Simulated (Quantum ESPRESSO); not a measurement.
# SiC (Moissanite 3C): from the cell to the phonon bands, part 3 of 5

Wanted: phonon bands, density of states and zone-centre response of SiC (Moissanite 3C).

Quantum ESPRESSO 7.5; DFT PBE, scalar-relativistic, plane waves, PseudoDojo norm-conserving pseudopotentials.

So far, highest frequency (cm⁻¹): step 7 (dispersion) 945.

## (9) Modes with the sum rule

A rigid shift of the crystal must cost nothing, but grids and finite bases break this; the acoustic sum rule is imposed before the matrix is diagonalised again. With Born charges the intensities follow, and the static dielectric tensor.

File dynmat.in:

```
&INPUT
  fildyn = 'x.dyn1'
  asr    = 'simple'
  fileig = 'dynmat.eig'
  lperm  = .true.
/
```

Launch:

```sh
dynmat.x -in dynmat.in > dynmat.out
```

Numbers of over 12 decimals in the logs are rounded to 6 here.

The program printed:

```text
[banner, memory and clock lines left out]
Program DYNMAT v.7.5

     Reading Dynamical Matrix from file x.dyn1
     ...Force constants read
     ...epsilon and Z* read
     A direction for q was not specified:TO-LO splitting will be absent

     Polarizability (A^3 units)
     multiply by 0.334639 for Clausius-Mossotti correction
         9.970403   -0.000000    0.000000
        -0.000000    9.970403    0.000000
         0.000000    0.000000    9.970403

     IR activities are in (D/A)^2/amu units

# mode   [cm-1]    [THz]      IR
    1     -0.00   -0.0000    0.0000
    2      0.00    0.0000    0.0000
    3      0.00    0.0000    0.0000
    4    777.02   23.2946   19.8408
    5    777.02   23.2946   19.8408
    6    777.02   23.2946   19.8408

Electronic dielectric permittivity tensor (relative, adimensional)
         6.964884   -0.000000    0.000000
        -0.000000    6.964884    0.000000
         0.000000    0.000000    6.964884

 ... with zone-center polar mode contributions
        10.301636   -0.000000    0.000000
        -0.000000   10.301636    0.000000
         0.000000    0.000000   10.301636
```

Wall time 0.45 s (1 thread of Arm Neoverse V1, shared host).

This step gave:

* mean static dielectric constant: 10.30

Unit eigenvectors of the mass-weighted matrix after the sum rule; no LO-TO term. Modes at Γ, with each element's share of the kinetic energy:

```csv
mode,frequency (cm⁻¹),symmetry,Si %,C %
1,0.0,acoustic,70,30
2,0.0,acoustic,70,30
3,0.0,acoustic,70,30
4,777.0,T2,30,70
5,777.0,T2,30,70
6,777.0,T2,30,70
```

Displacements in mode 5 (777.0 cm⁻¹), the largest set to 1:
```
Si1  0.00  0.00 -0.43
C2   0.00  0.00  1.00
```

Degenerate modes summed, no LO-TO term. Lines of the infrared spectrum (strongest = 100):

| position (cm⁻¹) | lines merged | label | IR intensity, relative |
| --- | --- | --- | --- |
| 777 | 3 | T2 | 100 |

Static dielectric tensor (ions relaxed, fixed cell):

```
10.30  0.00  0.00
 0.00 10.30  0.00
 0.00  0.00 10.30
```

The rule moves no optical mode by more than 0.1 cm⁻¹.

## (10) A frozen mode

The atoms are moved along one mode, by 0.015 Å at most in any Cartesian component, and the restoring forces give its frequency without the response code: a check of the response kernel of this functional.

File frozen.in:

```
&CONTROL
  calculation = 'scf'
  prefix      = 'x'
  outdir      = './tmp'
  pseudo_dir  = './pseudo'
  tprnfor     = .true.
/
&SYSTEM
  ibrav       = 2
  celldm(1)   = 8.27673518
  nat         = 2
  ntyp        = 2
  ecutwfc     = 90.0
  occupations = 'fixed'
  nbnd        = 6
/
&ELECTRONS
  conv_thr         = 1.0d-11
  mixing_beta      = 0.7
  electron_maxstep = 100
/
ATOMIC_SPECIES
 Si     28.0850  Si.upf
 C      12.0110  C.upf
ATOMIC_POSITIONS crystal
 Si     0.001464655  -0.001464655   0.001464655
 C      0.246575233   0.253424767   0.246575233
K_POINTS automatic
 12 12 12 0 0 0
```

Launch:

```sh
OMP_NUM_THREADS=1 mpirun -n 4 pw.x -nk 4 -in frozen.in > frozen.out
```

The program printed:

```text
[banner, memory and clock lines left out]
Program PWSCF v.7.5

     G-vector sticks info

     bravais-lattice index     =            2
     lattice parameter (alat)  =       8.2767  a.u.
     unit-cell volume          =     141.7481 (a.u.)^3
     number of atoms/cell      =            2
     number of atomic types    =            2
     number of electrons       =         8.00
     number of Kohn-Sham states=            6
     kinetic-energy cutoff     =      90.0000  Ry
     charge density cutoff     =     360.0000  Ry
     scf convergence threshold =      1.0E-11
     mixing beta               =       0.7000
     number of iterations used =            8  plain     mixing
     Exchange-correlation= PBE
                           (   1   4   3   4   0   0   0)

     celldm(1)=   8.276735  celldm(2)=   0.000000  celldm(3)=   0.000000
     celldm(4)=   0.000000  celldm(5)=   0.000000  celldm(6)=   0.000000

     crystal axes: (cart. coord. in units of alat)
               a(1) = (  -0.500000   0.000000   0.500000 )
               a(2) = (   0.000000   0.500000   0.500000 )
               a(3) = (  -0.500000   0.500000   0.000000 )

     reciprocal axes: (cart. coord. in units 2 pi/alat)
               b(1) = ( -1.000000 -1.000000  1.000000 )
               b(2) = (  1.000000  1.000000  1.000000 )
               b(3) = ( -1.000000  1.000000 -1.000000 )

     PseudoPot. # 1 for Si read from file:
     ./pseudo/Si.upf
     Pseudo is Norm-conserving + core correction, Zval =  4.0
     Using radial grid of 1510 points,  6 beta functions with:
                l(1) =   0
                l(2) =   0
                l(3) =   1
                l(4) =   1
                l(5) =   2
                l(6) =   2

     PseudoPot. # 2 for C  read from file:
     ./pseudo/C.upf
     Pseudo is Norm-conserving + core correction, Zval =  4.0
     Using radial grid of 1248 points,  4 beta functions with:
                l(1) =   0
                l(2) =   0
                l(3) =   1
                l(4) =   1

     atomic species   valence    mass     pseudopotential
     Si                4.00    28.08500     Si( 1.00)
     C                 4.00    12.01100     C ( 1.00)

      4 Sym. Ops. (no inversion) found

   Cartesian axes

     site n.     atom                  positions (alat units)
         1        Si     tau(   1) = (  -0.0014647   0.0000000   0.0000000  )
         2        C      tau(   2) = (  -0.2465752   0.2500000   0.2500000  )

     number of k points=   280

     Number of k-points >= 100: set verbosity='high' to print them.

     Dense  grid:    16361 G-vectors     FFT dimensions: (  36,  36,  36)

     Initial potential from superposition of free atoms

     starting charge       7.9993, renormalised to       8.0000
     Starting wfcs are    8 randomized atomic wfcs

     per-process dynamical memory:    28.1 Mb

     Self-consistent Calculation

     iteration #  1     ecut=    90.00 Ry     beta= 0.70
     Davidson diagonalization with overlap
     ethr =  1.00E-02,  avg # of iterations =  3.6

     total energy              =     -20.38522423 Ry
     estimated scf accuracy    <       0.42738884 Ry

     iteration #  2     ecut=    90.00 Ry     beta= 0.70
     Davidson diagonalization with overlap
     ethr =  5.34E-03,  avg # of iterations =  2.0

     total energy              =     -20.51774497 Ry
     estimated scf accuracy    <       0.15054511 Ry

     iteration #  3     ecut=    90.00 Ry     beta= 0.70
     Davidson diagonalization with overlap
     ethr =  1.88E-03,  avg # of iterations =  1.7

     total energy              =     -20.53753211 Ry
     estimated scf accuracy    <       0.00326322 Ry

     iteration #  4     ecut=    90.00 Ry     beta= 0.70
     Davidson diagonalization with overlap
     ethr =  4.08E-05,  avg # of iterations =  5.5

     total energy              =     -20.53955703 Ry
     estimated scf accuracy    <       0.00307473 Ry

     iteration #  5     ecut=    90.00 Ry     beta= 0.70
     Davidson diagonalization with overlap
     ethr =  3.84E-05,  avg # of iterations =  2.0

     total energy              =     -20.53999137 Ry
     estimated scf accuracy    <       0.00004422 Ry

     iteration #  6     ecut=    90.00 Ry     beta= 0.70
     Davidson diagonalization with overlap
     ethr =  5.53E-07,  avg # of iterations =  6.0

     total energy              =     -20.54004072 Ry
     estimated scf accuracy    <       0.00003750 Ry

     iteration #  7     ecut=    90.00 Ry     beta= 0.70
     Davidson diagonalization with overlap
     ethr =  4.69E-07,  avg # of iterations =  1.8

     total energy              =     -20.54004460 Ry
     estimated scf accuracy    <       0.00000143 Ry

     iteration #  8     ecut=    90.00 Ry     beta= 0.70
     Davidson diagonalization with overlap
     ethr =  1.78E-08,  avg # of iterations =  3.4

     total energy              =     -20.54004569 Ry
     estimated scf accuracy    <       0.00000048 Ry

     iteration #  9     ecut=    90.00 Ry     beta= 0.70
     Davidson diagonalization with overlap
     ethr =  5.96E-09,  avg # of iterations =  1.0

     total energy              =     -20.54004565 Ry
     estimated scf accuracy    <       0.00000014 Ry

     iteration # 10     ecut=    90.00 Ry     beta= 0.70
     Davidson diagonalization with overlap
     ethr =  1.77E-09,  avg # of iterations =  2.0

     total energy              =     -20.54004568 Ry
     estimated scf accuracy    <          3.9E-09 Ry

     iteration # 11     ecut=    90.00 Ry     beta= 0.70
     Davidson diagonalization with overlap
     ethr =  4.89E-11,  avg # of iterations =  3.0

     total energy              =     -20.54004568 Ry
     estimated scf accuracy    <          3.3E-10 Ry

     iteration # 12     ecut=    90.00 Ry     beta= 0.70
     Davidson diagonalization with overlap
     ethr =  4.11E-12,  avg # of iterations =  3.0

     End of self-consistent calculation

     Number of k-points >= 100: set verbosity='high' to print the bands.

     highest occupied, lowest unoccupied level (ev):     9.4065   10.6814

!    total energy              =     -20.54004568 Ry
     estimated scf accuracy    <          3.1E-13 Ry

     The total energy is the sum of the following terms:
     one-electron contribution =       5.47651151 Ry
     hartree contribution      =       2.34500600 Ry
     xc contribution           =      -7.53558210 Ry
     ewald contribution        =     -20.82598109 Ry

     convergence has been achieved in  12 iterations

     Forces acting on atoms (cartesian axes, Ry/au):

     atom    1 type  1   force =     0.01554909   -0.00000000    0.00000000
     atom    2 type  2   force =    -0.01554909    0.00000000   -0.00000000

     Total force =     0.021990     Total SCF correction =     0.000000

     XML data file, charge density, pseudopotentials, collected wavefunctions
```

Wall time 20 s (4 MPI ranks).

This step gave:

| Item | Value |
| --- | --- |
| gap on the k-mesh | 1.275 eV |
| frequency from the forces | 776.8 cm⁻¹ |
| frequency from linear response | 777 cm⁻¹ |

The forces give 776.8 cm⁻¹ against 777.0 cm⁻¹ from linear response after the sum rule.

## (11) Sum rules set otherwise: a sum rule for molecules or wires on a crystal

This rule also removes rotations, which suits wires and not a crystal; it is tried to see the harm.

File dynmat.in:

```
&INPUT
  fildyn = 'x.dyn1'
  asr    = 'one-dim'
  fileig = 'dynmat.eig'
  lperm  = .true.
/
```

Launch:

```sh
dynmat.x -in dynmat.in > dynmat.out
```

The program printed:

```text
[banner, memory and clock lines left out]
Program DYNMAT v.7.5

     Reading Dynamical Matrix from file x.dyn1
     ...Force constants read
     ...epsilon and Z* read
asr rotation axis in 1D system=    3
     Acoustic Sum Rule: || Z*(ASR) - Z*(orig)|| =    3.803965E+00
     Acoustic Sum Rule: ||dyn(ASR) - dyn(orig)||=    7.689003E-01
     A direction for q was not specified:TO-LO splitting will be absent

     Polarizability (A^3 units)
     multiply by 0.334639 for Clausius-Mossotti correction
         9.970403   -0.000000    0.000000
        -0.000000    9.970403    0.000000
         0.000000    0.000000    9.970403

     IR activities are in (D/A)^2/amu units

# mode   [cm-1]    [THz]      IR
    1     -0.00   -0.0000    0.0000
    2     -0.00   -0.0000    0.0000
    3      0.00    0.0000    0.0000
    4      0.00    0.0000    0.0000
    5    777.02   23.2945   19.8408
    6    777.02   23.2945   19.8408

Electronic dielectric permittivity tensor (relative, adimensional)
         6.964884   -0.000000    0.000000
        -0.000000    6.964884    0.000000
         0.000000    0.000000    6.964884

 ... with zone-center polar mode contributions
         8.633266   -1.668382    0.000000
        -1.668382    8.633266    0.000000
         0.000000    0.000000   10.301648
```

Elapsed: 0.45 s, on 1 thread.

The run ended normally, but on settings that are not sound.

The fault: a sum rule for molecules or wires on a crystal; 1 optical mode is projected out to zero frequency, as if it were a rotation, and the static dielectric tensor is spoilt.

For a crystal the rule has to be 'simple' or 'crystal'.

Zone-centre frequencies as printed; negative means imaginary. Modes:

```csv
mode,frequency (cm⁻¹)
1,0
2,0
3,0
4,0
5,777
6,777
```

## (12) Sum rules set otherwise (asr no)

Without the rule the raw error of the acoustic modes shows.

File dynmat.in:

```
&INPUT
  fildyn = 'x.dyn1'
  asr    = 'no'
  fileig = 'dynmat.eig'
  lperm  = .true.
/
```

Launch:

```sh
dynmat.x -in dynmat.in > dynmat.out
```

The program printed:

```text
[banner, memory and clock lines left out]
Program DYNMAT v.7.5

     Reading Dynamical Matrix from file x.dyn1
     ...Force constants read
     ...epsilon and Z* read
     A direction for q was not specified:TO-LO splitting will be absent

     Polarizability (A^3 units)
     multiply by 0.334639 for Clausius-Mossotti correction
         9.970403   -0.000000    0.000000
        -0.000000    9.970403    0.000000
         0.000000    0.000000    9.970403

     IR activities are in (D/A)^2/amu units

# mode   [cm-1]    [THz]      IR
    1     -1.36   -0.0407    0.0000
    2     -1.36   -0.0407    0.0000
    3     -1.36   -0.0407    0.0000
    4    777.02   23.2945   19.8449
    5    777.02   23.2945   19.8449
    6    777.02   23.2945   19.8449

Electronic dielectric permittivity tensor (relative, adimensional)
         6.964884   -0.000000    0.000000
        -0.000000    6.964884    0.000000
         0.000000    0.000000    6.964884

 ... with zone-center polar mode contributions
        10.302342    0.000000   -0.000000
         0.000000   10.302342   -0.000000
        -0.000000   -0.000000   10.302342
```

Run time: 0.44 s. Hardware: 1 thread.

Zone-centre frequencies as printed; negative means imaginary. Modes:

```
mode  frequency (cm⁻¹)
   1             -1.36
   2             -1.36
   3             -1.36
   4               777
   5               777
   6               777
```

Against the first rule no mode moves by more than 1.4 cm⁻¹.

## (13) Modes along a direction of q (1 0 0)

A longitudinal polar mode sets up a macroscopic field that stiffens it; the term hangs on the direction from which q goes to zero.

File dynmat.in:

```
&INPUT
  fildyn = 'x.dyn1'
  asr    = 'simple'
  fileig = 'dynmat.eig'
  q(1)   = 1.0
  q(2)   = 0.0
  q(3)   = 0.0
/
```

Launch:

```sh
dynmat.x -in dynmat.in > dynmat.out
```

The program printed:

```text
[banner, memory and clock lines left out]
Program DYNMAT v.7.5

     Reading Dynamical Matrix from file x.dyn1
     ...Force constants read
     ...epsilon and Z* read

     Polarizability (A^3 units)
     multiply by 0.334639 for Clausius-Mossotti correction
         9.970403   -0.000000    0.000000
        -0.000000    9.970403    0.000000
         0.000000    0.000000    9.970403

     IR activities are in (D/A)^2/amu units

# mode   [cm-1]    [THz]      IR
    1     -0.00   -0.0000    0.0000
    2     -0.00   -0.0000    0.0000
    3      0.00    0.0000    0.0000
    4    777.02   23.2946   19.8408
    5    777.02   23.2946   19.8408
    6    945.00   28.3303   19.8408
```

It took 0.44 s on 1 thread.

Numbers from this step:

```yaml
highest_mode_moved_by_the_lo_to_term: 945 cm⁻¹
```

Zone-centre frequencies as printed; negative means imaginary. Modes:

| mode | frequency (cm⁻¹) |
| --- | --- |
| 1 | 0 |
| 2 | 0 |
| 3 | 0 |
| 4 | 777 |
| 5 | 777 |
| 6 | 945 |

The field moves one mode, from 777 to 945 cm⁻¹; the others stay.

## (14) The dispersion under another sum rule (asr all)

The sum rule corrects the force constants themselves, so it can shift branches at any wavevector, low ones most.

File matdyn.in:

```
&INPUT
  asr              = 'all'
  flfrc            = 'x.fc'
  flfrq            = 'x.freq'
  flvec            = 'x.modes'
  q_in_band_form   = .true.
  q_in_cryst_coord = .true.
/
8
  0.0000000   0.0000000   0.0000000   8  ! GAMMA
  0.0000000   0.5000000   0.5000000   8  ! X
  0.0000000   0.6250000   0.3750000   1  ! U
 -0.3750000   0.3750000  -0.0000000   8  ! K
  0.0000000   0.0000000   0.0000000   8  ! GAMMA
  0.0000000   0.5000000  -0.0000000   8  ! L
 -0.2500000   0.5000000   0.2500000   8  ! W
  0.0000000   0.5000000   0.5000000   1  ! X
```

Launch:

```sh
matdyn.x -in matdyn.in > matdyn.out
```

The program printed:

```text
[banner, memory and clock lines left out]
Program MATDYN v.7.5

 mass for atomic type   1 not given; uses mass from file x.fc
 mass for atomic type   2 not given; uses mass from file x.fc

     WARNING: To use asr = 'all' for infrared-active solids, i.e., solids with nonzero
     Born effective charge, one must set read_lr = .true. in the matdyn.x input. Also,
     the flfrc file must have been constructed with write_lr = .true. in the q2r.x input.
     If the system is infrared inactive and you have nonzero Born effective charge due to
     numerical noise, you can ignore this warning.

 Norm of the difference between old and new effective charges:    1.2015e-16

 Huang before:    1   1   1   2,   residual stress:   0.000000
 Huang before:    1   1   1   3,   residual stress:   0.000000
 Huang before:    1   1   2   2,   residual stress:   0.000000
 Huang before:    1   1   2   3,   residual stress:   0.000000
 Huang before:    1   1   3   3,   residual stress:   2e-16
 Huang before:    1   2   1   3,   residual stress:  -0.000000
 Huang before:    1   2   2   2,   residual stress:  -0.000000
 Huang before:    1   2   2   3,   residual stress:   0.000000
 Huang before:    1   2   3   3,   residual stress:   0.000000
 Huang before:    1   3   2   2,   residual stress:   0.000000
 Huang before:    1   3   2   3,   residual stress:   0.000000
 Huang before:    1   3   3   3,   residual stress:   0.000000
 Huang before:    2   2   2   3,   residual stress:  -0.000000
 Huang before:    2   2   3   3,   residual stress:   2e-16
 Huang before:    2   3   3   3,   residual stress:   0.000000

 Norm of the difference between old and new force-constants:   9.50268e-07

   You are using asr="all", please consider citing C. Lin, S. Ponc\'e and N. Marzari, npj Comput Mater 8, 236 (2022).
```

It took 0.47 s on 1 thread.

At the labelled points the branches move by no more than 0.1 cm⁻¹. The log warns that this rule wants the long-range part of the force constants stored apart (write_lr, read_lr) in a polar crystal, which was not done.

## (15) Self-consistent run for the response, volume × 0.97

Bonds stiffen under compression, so frequencies follow the volume; the atoms are not relaxed anew.

File scf.in:

```
&CONTROL
  calculation = 'scf'
  prefix      = 'x'
  outdir      = './tmp'
  pseudo_dir  = './pseudo'
  tprnfor     = .true.
  tstress     = .true.
/
&SYSTEM
  ibrav       = 2
  celldm(1)   = 8.19312608
  nat         = 2
  ntyp        = 2
  ecutwfc     = 90.0
  occupations = 'fixed'
  nbnd        = 6
/
&ELECTRONS
  conv_thr         = 1.0d-12
  mixing_beta      = 0.7
  electron_maxstep = 100
/
ATOMIC_SPECIES
 Si     28.0850  Si.upf
 C      12.0110  C.upf
ATOMIC_POSITIONS crystal
 Si     0.000000000   0.000000000   0.000000000
 C      0.250000000   0.250000000   0.250000000
K_POINTS automatic
 12 12 12 0 0 0
```

Launch:

```sh
OMP_NUM_THREADS=1 mpirun -n 4 pw.x -nk 4 -in scf.in > scf.out
```

The program printed:

```text
[banners, grids, parts of the stress and lines that vanish by symmetry left out]
[banner, memory and clock lines left out]
Program PWSCF v.7.5

[...]
kinetic-energy cutoff     =      90.0000  Ry
     charge density cutoff     =     360.0000  Ry
     scf convergence threshold =      1.0E-12
[...]
Exchange-correlation= PBE
                           (   1   4   3   4   0   0   0)
[...]
24 Sym. Ops. (no inversion) found
[...]
number of k points=    72
[...]
End of self-consistent calculation
[...]
highest occupied, lowest unoccupied level (ev):     9.6898   11.0385
!    total energy              =     -20.53939303 Ry
[...]
convergence has been achieved in  13 iterations
[...]
atom    1 type  1   force =     0.00000000    0.00000000    0.00000000
     atom    2 type  2   force =     0.00000000    0.00000000    0.00000000
     Total force =     0.000000     Total SCF correction =     0.000000
[...]
total   stress  (Ry/bohr**3)                   (kbar)     P=       68.46
[...]
XML data file, charge density, pseudopotentials, collected wavefunctions
```

The job ended after 6.4 s (4 MPI ranks).

Read from the output:

```
volume per atom   : 10.19 Å³
pressure          : 6.846 GPa
gap on the k-mesh : 1.349 eV
```

[end of part 3 of 5]

[Host names and launcher messages were left out of these logs when they were recorded.]

[Logs are printed without paths, hosts, clocks, repeated set-up lines and the standing remarks that a program may print on its own settings, such as how far it seeks lower states.]

[Hosts, paths, dates, database ids (printed as entryN), source tags and the programs' standing remarks are cut or masked in the printed files.]
